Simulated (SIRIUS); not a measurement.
# TiS (P-6m2) in SIRIUS: equation of state, part 2 of 2

SIRIUS 7.10.0. Earlier steps stand in the parts before.

### Step 5. Single point, PBE, 19.86 Å³/atom

sirius.json

```json
{
  "control": {
    "processing_unit": "cpu",
    "verbosity": 2,
    "num_bands_to_print": 16,
    "print_forces": true,
    "print_stress": true
  },
  "parameters": {
    "electronic_structure_method": "pseudopotential",
    "xc_functionals": ["XC_GGA_X_PBE", "XC_GGA_C_PBE"],
    "gk_cutoff": 9.2,
    "pw_cutoff": 18.4,
    "ngridk": [9, 9, 8],
    "shiftk": [0, 0, 0],
    "smearing": "fermi_dirac",
    "smearing_width": 0.0018374661,
    "num_bands": 16,
    "num_mag_dims": 0,
    "num_dft_iter": 100,
    "energy_tol": 1e-08,
    "density_tol": 1e-06
  },
  "iterative_solver": {
    "type": "davidson",
    "min_tolerance": 1e-09,
    "tolerance_scale": [0.1, 0.25]
  },
  "mixer": {
    "type": "anderson",
    "beta": 0.7,
    "max_history": 8
  },
  "settings": {
    "tol_ne": 1e-10,
    "pseudo_grid_cutoff": 6.5
  },
  "unit_cell": {
    "lattice_vectors": [
      [6.819374862803, 0.0, 0.0],
      [-3.409687421953, 5.905751864611, 0.0],
      [0.0, 0.0, 6.65537199531]
    ],
    "atom_coordinate_units": "lattice",
    "atom_types": ["Ti", "S"],
    "atom_files": {
      "Ti": "Ti.json",
      "S": "S.json"
    },
    "atoms": {
      "Ti": [
        [0.0, 0.0, 0.0]
      ],
      "S": [
        [0.6666666667, 0.3333333333, 0.5]
      ]
    }
  }
}
```

Potentials or basis: PseudoDojo 0.4.1 PBE standard (scalar relativistic).

On the command line:

```sh
$ upf_to_json Ti.upf
$ upf_to_json S.upf
$ OMP_NUM_THREADS=1 sirius.scf --input=sirius.json --output=out.json --task=0
```

The program printed:

```text
[info] SIRIUS version : 7.10.0
[info] number of MPI ranks           : 1
[info] MPI grid                      : 1 1
[info] maximum number of OMP threads : 1
[fft] FFT context for density and potential
[fft] =====================================
[fft]   comm size                             : 1
[fft]   plane wave cutoff                     : 18.4
[fft]   grid size                             : 45 45 45   total : 91125
[fft]   grid limits                           : -22 22   -22 22   -22 22
[fft]   number of G-vectors within the cutoff : 14096
[fft]   local number of G-vectors             : 14096
[fft]   number of G-shells                    : 1442
[fft] FFT context for coarse grid
[fft] =====================================
[fft]   comm size                             : 1
[fft]   plane wave cutoff                     : 18.4
[fft]   grid size                             : 45 45 45   total : 91125
[fft]   grid limits                           : -22 22   -22 22   -22 22
[fft]   number of G-vectors within the cutoff : 14096
[fft]   local number of G-vectors             : 14096
[fft]   number of G-shells                    : 1442
[unit cell] lattice vectors
[unit cell]   a1 :       6.8193748628      0.0000000000      0.0000000000
[unit cell]   a2 :      -3.4096874220      5.9057518646      0.0000000000
[unit cell]   a3 :       0.0000000000      0.0000000000      6.6553719953
[unit cell] reciprocal lattice vectors
[unit cell]   b1 :       0.9213726234      0.5319547311     -0.0000000000
[unit cell]   b2 :       0.0000000000      1.0639094651      0.0000000000
[unit cell]   b3 :       0.0000000000     -0.0000000000      0.9440772524
[unit cell] unit cell volume :       268.03536239 [a.u.^3]
[unit cell] 1/sqrt(omega)    :         0.06108069
[unit cell] MT volume        :         0.00000000 ( 0.00%)
[unit cell] IT volume        :       268.03536239 (100.00%)
[unit cell] number of atom types : 2
[unit cell] type id : 0 symbol : Ti mt_radius :  15.850000 num_atoms : 1
[unit cell] type id : 1 symbol :  S mt_radius :  11.450000 num_atoms : 1
[unit cell] total number of atoms : 2
[unit cell] number of symmetry classes : 2
[unit cell] number of PAW atoms : 0
[unit cell] atom id  type id  class id             position                      vector_field
[unit cell] ------------------------------------------------------------------------------------------
[unit cell]      0        0        0      0.00000   0.00000   0.00000      0.00000   0.00000   0.00000
[unit cell]      1        1        1      0.66667   0.33333   0.50000      0.00000   0.00000   0.00000
[unit cell] atom id         position (Cartesian, a.u.)
[unit cell] ---------------------------------------------
[... 362 lines left out ...]
[find] one-electron contribution      :     -26.85002894 (Ha),     -53.70005788 (Ry)
[find] hartree contribution           :      16.04616165
[find] xc contribution                :     -11.82743461
[find] ewald contribution             :     -47.83834077
[find] PAW contribution               :       0.00000000
[find] smearing (-TS)                 :      -0.00018821
[find] SCF correction                 :       0.00000087
[find] Total energy                   :     -70.46964180 (Ha),    -140.93928360 (Ry)
[find] Free energy (E-TS)             :     -70.46983002 (Ha),    -140.93966003 (Ry)
[find] band gap (eV)                  :       0.00000000
[find] Efermi                         :       0.34822503
[ground_state] === stress tensor components [kbar] ===
[ground_state] === stress_kin ===
[ground_state] -20073.087841    0.000032    0.000000
[ground_state]     0.000032-20073.087871    0.000000
[ground_state]     0.000000    0.000000-19586.755374
[ground_state] === stress_har ===
[ground_state] -5450.159001    0.000009    0.000000
[ground_state]     0.000009-5450.159010    0.000000
[ground_state]     0.000000    0.000000-6712.817380
[ground_state] === stress_ewald ===
[ground_state] 18485.671834   -0.000030    0.000000
[ground_state]    -0.00003018485.671862   -0.000000
[ground_state]     0.000000   -0.00000015538.607990
[ground_state] === stress_vloc ===
[ground_state]  7090.635289   -0.000011   -0.000000
[ground_state]    -0.000011 7090.635300   -0.000000
[ground_state]    -0.000000   -0.00000011029.255368
[ground_state] === stress_xc ===
[ground_state]  1095.725301   -0.000002    0.000000
[ground_state]    -0.000002 1095.725303   -0.000000
[ground_state]     0.000000   -0.000000 1092.920301
[ground_state] === stress_core ===
[ground_state]  2725.235147   -0.000004    0.000000
[ground_state]    -0.000004 2725.235151   -0.000000
[ground_state]     0.000000   -0.000000 2724.656116
[ground_state] === stress_nonloc ===
[ground_state] -3673.474661    0.000006   -0.000000
[ground_state]     0.000006-3673.474667   -0.000000
[ground_state]    -0.000000   -0.000000-3843.096051
[ground_state] === stress_us_nl ===
[ground_state] -3673.474661    0.000006   -0.000000
[ground_state]     0.000006-3673.474667   -0.000000
[ground_state]    -0.000000   -0.000000-3843.096051
[ground_state] === stress_total ===
[ground_state]   200.546068   -0.000000    0.000000
[ground_state]    -0.000000  200.546068   -0.000000
[ground_state]     0.000000   -0.000000  242.770971
[ground_state] ==== total Forces in Ha/bohr =====
[ground_state] atom:    0, force:       0.0000000     -0.0000000      0.0000000
[ground_state] atom:    1, force:       0.0000000      0.0000000      0.0000000
[ground_state] ==== ultrasoft contribution from Qij =====
[ground_state] atom:    0, force:       0.0000000      0.0000000      0.0000000
[ground_state] atom:    1, force:       0.0000000      0.0000000      0.0000000
[ground_state] ==== non-local contribution from Beta-projector =====
[ground_state] atom:    0, force:       0.0000000     -0.0000000      0.0000000
[ground_state] atom:    1, force:       0.0000000      0.0000000      0.0000000
[ground_state] ==== contribution from local potential =====
[ground_state] atom:    0, force:       0.0000000     -0.0000000      0.0000000
[ground_state] atom:    1, force:       0.0000000      0.0000000      0.0000000
[ground_state] ==== contribution from core density =====
[ground_state] atom:    0, force:       0.0000000      0.0000000      0.0000000
[ground_state] atom:    1, force:       0.0000000      0.0000000      0.0000000
[ground_state] ==== Ewald forces from ions =====
[ground_state] atom:    0, force:       0.0000000      0.0000000      0.0000000
[ground_state] atom:    1, force:       0.0000000      0.0000000      0.0000000
[~DFT_ground_state] local op. applied: 29567
[~DFT_ground_state] evp. work count: 7590.13
[~DFT_ground_state] number of iterative solver steps: 2509
```

What came out:

```
Free energy            : -1917.5818 eV
Pressure               : -21.5 GPa
Band gap on the k mesh : none (metal or under the smearing width)
```

### Step 6. Single point, PBE, 20.26 Å³/atom (volume scaled by 1.02)

sirius.json, as its differences from that of step 5:

```diff
@@ -39,5 +39,5 @@
     "lattice_vectors": [
-      [6.819374862803, 0.0, 0.0],
-      [-3.409687421953, 5.905751864611, 0.0],
-      [0.0, 0.0, 6.65537199531]
+      [6.864537601877, 0.0, 0.0],
+      [-3.432268791395, 5.944863944031, 0.0],
+      [0.0, 0.0, 6.69944859105]
     ],
```

Potentials or basis: PseudoDojo 0.4.1 PBE standard (scalar relativistic).

On the command line:

```sh
$ upf_to_json Ti.upf
$ upf_to_json S.upf
$ OMP_NUM_THREADS=1 sirius.scf --input=sirius.json --output=out.json --task=0
```

It converged, with:

```
Free energy            : -1917.4742 eV
Pressure               : -21.9 GPa
Band gap on the k mesh : none (metal or under the smearing width)
```

### Step 7. Single point, PBE, 20.65 Å³/atom (volume scaled by 1.04)

sirius.json, as its differences from that of step 6:

```diff
@@ -39,5 +39,5 @@
     "lattice_vectors": [
-      [6.864537601877, 0.0, 0.0],
-      [-3.432268791395, 5.944863944031, 0.0],
-      [0.0, 0.0, 6.69944859105]
+      [6.90911377034, 0.0, 0.0],
+      [-3.454556875721, 5.983468038234, 0.0],
+      [0.0, 0.0, 6.742952722985]
     ],
```

On the command line:

```sh
$ upf_to_json Ti.upf
$ upf_to_json S.upf
$ OMP_NUM_THREADS=1 sirius.scf --input=sirius.json --output=out.json --task=0
```

Results (log left out):

| Property | Result |
| --- | --- |
| Free energy | -1917.3645 eV |
| Pressure | -22.3 GPa |
| Band gap on the k mesh | none (metal or under the smearing width) |

### Step 8. Single point, PBE, 21.05 Å³/atom (volume scaled by 1.06)

sirius.json, as its differences from that of step 7:

```diff
@@ -39,5 +39,5 @@
     "lattice_vectors": [
-      [6.90911377034, 0.0, 0.0],
-      [-3.454556875721, 5.983468038234, 0.0],
-      [0.0, 0.0, 6.742952722985]
+      [6.953122050969, 0.0, 0.0],
+      [-3.476561015847, 6.021580327245, 0.0],
+      [0.0, 0.0, 6.785902624326]
     ],
```

On the command line:

```sh
$ upf_to_json Ti.upf
$ upf_to_json S.upf
$ OMP_NUM_THREADS=1 sirius.scf --input=sirius.json --output=out.json --task=0
```

Results (log left out):

```yaml
Free_energy: -1917.2531 eV
Pressure: -22.6 GPa
Band_gap_on_the_k_mesh: none (metal or under the smearing width)
```

### Step 9. Equation of state, PBE

Potentials or basis: PseudoDojo 0.4.1 PBE standard (scalar relativistic).

No new run: the results of the series are fitted here.

What came out:

```yaml
Equilibrium_volume: outside the volumes run
```

Energy against volume, from the lowest point:
| volume (Å³/atom) | energy (meV/atom) |
| --- | --- |
| 18.668 | 0.00 |
| 19.065 | 49.06 |
| 19.462 | 100.01 |
| 19.859 | 152.51 |
| 20.257 | 206.30 |
| 20.654 | 261.14 |
| 21.051 | 316.82 |
